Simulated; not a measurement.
An ordered 4-atom cell of InGaN2 on the zincblende lattice (R3m), relaxed with r2SCAN. It is trigonal, R3m (No. 160); a = 3.354 Å, c = 16.571 Å in the conventional setting, 13.46 Å³ an atom. Ga is surrounded by 4 N at 1.92–2.03 Å; In is surrounded by 4 N at 2.11–2.17 Å; N is surrounded by 3 Ga at 2.03 Å and 1 In at 2.17 Å; N is surrounded by 1 Ga at 1.92 Å and 3 In at 2.11 Å.

```
Ga In N
1.0
     1.67714    0.96830    5.52353
    -1.67714    0.96830    5.52353
     0.00000   -1.93660    5.52353
Ga In N
1 1 2
Direct
  0.99897 0.99897 0.99897
  0.49947 0.49947 0.49947
  0.36841 0.36841 0.36841
  0.88315 0.88315 0.88315
```

3 runs of the program on this cell differ in the functional (and in the settings that go with it). Levels are in eV from each run's valence top; v1 is the last filled band, c1 the first empty one.

Run A, mean stress +4.8 GPa (compression positive):
```
point     v4     v3     v2     v1    c1    c2
    Γ  -1.16  -0.28   0.00   0.00  0.23  3.66
    T  -0.95  -0.95  -0.26  -0.26  2.46  3.08
   H₂  -3.69  -3.36  -2.15  -1.75  4.66  5.48
    L  -3.18  -2.78  -2.16  -1.47  4.19  4.96
   S₀  -3.94  -3.21  -2.25  -1.75  4.72  5.84
    F  -2.65  -2.64  -1.06  -0.88  2.84  3.58
```

Run B, mean stress -1.1 GPa (compression positive):
```
point     v4     v3     v2     v1    c1    c2
    Γ  -1.26  -0.24   0.00   0.00  1.89  5.67
    T  -1.02  -1.02  -0.31  -0.31  4.35  5.02
   H₂  -4.01  -3.68  -2.35  -1.90  6.54  7.47
    L  -3.44  -3.02  -2.34  -1.64  6.11  6.88
   S₀  -4.30  -3.51  -2.45  -1.91  6.58  7.90
    F  -2.88  -2.88  -1.15  -0.97  4.58  5.54
```

Run C, mean stress 0.0 GPa (compression positive):
```
point     v4     v3     v2     v1    c1    c2
    Γ  -1.20  -0.27   0.00   0.00  0.53  4.12
    T  -0.99  -0.99  -0.27  -0.27  2.84  3.48
   H₂  -3.77  -3.41  -2.21  -1.78  5.09  5.97
    L  -3.24  -2.83  -2.23  -1.51  4.61  5.42
   S₀  -4.02  -3.27  -2.31  -1.79  5.15  6.35
    F  -2.72  -2.72  -1.09  -0.90  3.21  4.04
```

Question: Match the runs to PBE, r2SCAN, PBE0.

Answer: A is PBE, B is PBE0, C is r2SCAN. In order of the gap: PBE 0.23, r2SCAN 0.53, PBE0 1.89 eV. The stress vanishes for r2SCAN, which relaxed the cell.

These are computed values for a spin-unpolarised cell that may be hypothetical; none is a measurement.

No spin-orbit coupling is included; it can move band edges with weight on the heavy atoms by tenths of an eV.

The stress of a hybrid is loosely converged in these runs.

Wall times with 4 atoms in the input: PBE band structure, 4.6 s; r2SCAN single point, 9.5 s; PBE relaxation, 26 s; r2SCAN relaxation, 37 s; PBE0 single point, 2.5 min. They ran on 2 threads of AMD EPYC 7R43 (Zen 3). Launch command: `dft run input.yaml --threads 2 --pin off --max-ram 2211MiB --backend cpu --events-out ev --progress --plain --runs-dir out`. Each time covers all that its run computed. The hosts were shared with other jobs. The program was a development build.
